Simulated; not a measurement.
Two states of MnO

```
CELL_PARAMETERS angstrom
4.42109 2.21055 2.21055
2.21055 4.42109 2.21055
2.21055 2.21055 4.42109
ATOMIC_POSITIONS crystal
Mn 0.00000 0.00000 0.00000
Mn 0.50000 0.50000 0.50000
O 0.25000 0.25000 0.25000
O 0.75000 0.75000 0.75000
```

The numbers come from plane-wave PAW DFT: r2SCAN, with U_eff = 3.41 eV on Mn d (all-electron-ortho-atomic projectors), 500 eV, 7×7×7 Γ-centred k points, fermi-dirac occupations (width 0.1 eV). Nothing was relaxed.

State A: Mn1 up, Mn2 down (collinear spin). State B: Mn1 up, Mn2 up (collinear spin).

Task: Compare the two self-consistent states.

Result: State A is lower by 26.4 meV an atom at zero smearing.

```tsv
state	free energy (meV/atom)	largest moment in a small sphere (μB)	net moment (μB/cell)	gap on mesh (eV)	pressure (GPa)	largest force (eV/Å)
A	0.0	4.28	0.00	2.50	5.1	0.00
B	26.3	4.31	10.00	0.71	7.4	0.00
```

Origin: a known structure type with other elements, at an estimated volume, so it need not be a known compound. Caveats: an odd or shifted mesh can miss the band edges, so this level's true gap may be smaller.

Timing: of two timed runs behind this (inputs of 4 atoms), the shorter took 54 s of wall time and the longer 61 s, on one thread (processor not recorded). Launch command: `dft run input.yaml --threads 1 --pin off --max-ram 2560MiB --backend cpu --events-out ev --progress --plain --runs-dir out`. The program was a development build.
